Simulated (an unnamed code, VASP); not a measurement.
# One calculation of Co, two programs

The input INCAR:

```
  PREC = Accurate
  ENCUT = 520
  EDIFF = 1E-7
  ISMEAR = -1
  SIGMA = 0.1
  LREAL = F
  LASPH = T
  NELM = 60
  ALGO = Normal
  ISIF = 2
  LWAVE = F
  LCHARG = F
  GGA = RE
  NBANDS = 10
```

The input KPOINTS:

```
Automatic mesh
0
Gamma
  15 15 15
```

Contents of POSCAR:

```
Co
1.0
    2.2998754767      0.0000000000      0.0000000000
    0.0000000000      2.2998754767      0.0000000000
    0.0000000000      0.0000000000      2.2998754767
Co
1
Direct
    0.0000000000      0.0000000000      0.0000000000
```

Input for the unnamed code:

```yaml
crystal:
  lattice:
    - [2.2998754767, 0.0, 0.0]
    - [0.0, 2.2998754767, 0.0]
    - [0.0, 0.0, 2.2998754767]
  atoms:
    - { symbol: Co, position: [0.0, 0.0, 0.0] }
hamiltonian:
  xc: revpbe
  pseudopotentials:
    kind: paw
    paw:
      Co: "pseudopotentials/Co.paw"
basis:
  ecutwfc: 420
  fft_grid_basis: typed
kpoints:
  mp_grid: { grid: [15, 15, 15], shift: [0, 0, 0] }
magnetization:
  spin_polarized: false
scf:
  occupations: { method: fermi_dirac, width: 0.1 }
  lower_state_search: "off"
output:
  stress: true
  write_density: true
  write_potential: true
  elf: true
  volumetric_format: npy
```

Alike in both runs: task single point; functional revPBE; k mesh 15 × 15 × 15; occupations fermi-dirac, width 0.1 eV; no spin polarisation.

|  | VASP | unnamed code |
| --- | --- | --- |
| version | VASP 6.6.1 | unnamed code |
| potentials or method | VASP PAW PBE potentials, release 64 (Co) | plane waves (420 eV) with PAW, scalar-relativistic |
| plane-wave cutoff (eV) | 520 | 420 |
| valence electrons in the cell | 9 | 17 |

|  | VASP | unnamed code | unnamed code less VASP |
| --- | --- | --- | --- |
| pressure (GPa) | -0.6 | 0.1 | +0.64 |

The two sets of potentials don't hold the same shells in valence.

Caveats: the PAW data sets were made with another functional, which shifts forces and pressure a little (VASP); the run has no spin polarisation. Spin polarisation is off, so any magnetic state and its effect on volume and gap are missing.

How long it took:

- unnamed code: 1.5 s of wall time on 2 threads of an Arm Neoverse N1.

Each time is that of a single run on a shared host, so it is rough. A time includes anything else that the run computed. The unnamed code was a development build.
